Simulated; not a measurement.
A WSe₂ bilayer, stacking AA, relaxed with r2SCAN+rVV10. The sheet's in-plane cell has a = 3.298 Å, b = 3.298 Å (γ = 120.0°), and its outermost atoms lie 10.53 Å apart along the normal. W has 6 Se at 2.53 Å; Se has 3 W at 2.53 Å.

```
W Se
1.0
     3.29795    0.00000    0.00000
    -1.64897    2.85610    0.00000
     0.00000    0.00000   44.81555
W Se
2 4
Direct
  0.33333 0.66667 0.23211
  0.33333 0.66667 0.39267
  0.66667 0.33333 0.26929
  0.66667 0.33333 0.19496
  0.66667 0.33333 0.42982
  0.66667 0.33333 0.35550
```
Periodic in the plane only; c spans the vacuum.

4 runs of a PAW code on this cell differ in the functional (and in the settings that go with it). Levels are in eV from each run's valence top; v1 is the last filled band, c1 the first empty one.

Run A, mean stress +1.7 N/m (compression positive):

| point | v5 | v3 | v1 | c1 | c2 | c3 |
| --- | --- | --- | --- | --- | --- | --- |
| Γ | -1.36 | -1.35 | -0.09 | 3.10 | 3.10 | 3.13 |
| M | -2.13 | -1.09 | -0.98 | 2.54 | 2.55 | 2.86 |
| K | -3.44 | -2.35 | 0.00 | 1.69 | 1.69 | 2.91 |
| K–Γ (0.47) | -2.25 | -1.35 | -0.82 | 1.70 | 1.98 | 2.58 |

Run B, mean stress -1.7 N/m (compression positive):

| point | v5 | v3 | v1 | c1 | c2 | c3 |
| --- | --- | --- | --- | --- | --- | --- |
| Γ | -1.45 | -1.44 | -0.15 | 3.60 | 3.60 | 3.63 |
| M | -2.34 | -1.19 | -1.14 | 3.03 | 3.03 | 3.35 |
| K | -3.75 | -2.57 | 0.00 | 2.04 | 2.04 | 3.37 |
| K–Γ (0.47) | -2.47 | -1.51 | -0.92 | 2.07 | 2.36 | 3.05 |

Run C, mean stress -1.8 N/m (compression positive):

| point | v5 | v3 | v1 | c1 | c2 | c3 |
| --- | --- | --- | --- | --- | --- | --- |
| Γ | -1.47 | -1.46 | -0.16 | 4.29 | 4.29 | 4.32 |
| M | -2.39 | -1.21 | -1.17 | 3.72 | 3.73 | 4.06 |
| K | -3.80 | -2.62 | 0.00 | 2.69 | 2.69 | 4.06 |
| K–Γ (0.47) | -2.51 | -1.54 | -0.96 | 2.74 | 3.04 | 3.75 |

Run D, mean stress -6.0 N/m (compression positive):

| point | v5 | v3 | v1 | c1 | c2 | c3 |
| --- | --- | --- | --- | --- | --- | --- |
| Γ | -1.25 | -1.25 | -0.09 | 2.94 | 2.94 | 2.97 |
| M | -1.95 | -0.92 | -0.89 | 2.38 | 2.38 | 2.68 |
| K | -3.23 | -2.16 | 0.00 | 1.56 | 1.56 | 2.67 |
| K–Γ (0.47) | -2.09 | -1.18 | -0.77 | 1.51 | 1.81 | 2.40 |

Task: Match the runs to LDA, r2SCAN, HSE06, PBE0.

Result: A is r2SCAN, B is HSE06, C is PBE0, D is LDA. In order of the gap: LDA 1.51, r2SCAN 1.69, HSE06 2.04, PBE0 2.69 eV.

These are computed values for a spin-unpolarised cell that may be hypothetical; none is a measurement.

Spin-orbit coupling is left out, which matters wherever the heavy atoms make up the band edges.

The stress of a hybrid is loosely converged in these runs.

Where an edge lies off the special points, it is a point of the mesh or the k point where a search put PBE's edge or least direct gap, reused for the other functionals, whose own edges may lie a little apart.

The meshes of the hybrids are coarse, so their gaps aren't converged to the digits shown.

Time and hardware: 7 timed runs behind this (inputs of 6 atoms) needed 7.7 s to 3.2 min of wall time each (median 56 s), on 4 threads of Intel Xeon 6975P-C (Granite Rapids). Among them: LDA single point, 7.7 s; PBE band structure, 13 s; r2SCAN single point, 21 s; r2SCAN+rVV10 relaxation, 2.2 min; PBE0 single point, 3 min; HSE06 single point, 3.2 min. Launch command: `dft run input.yaml --threads 4 --pin off --max-ram 7372MiB --backend cpu --events-out ev --progress --plain --runs-dir out`. This isn't a like-for-like benchmark. The hosts were shared, so the times are rough. The program was a development build.
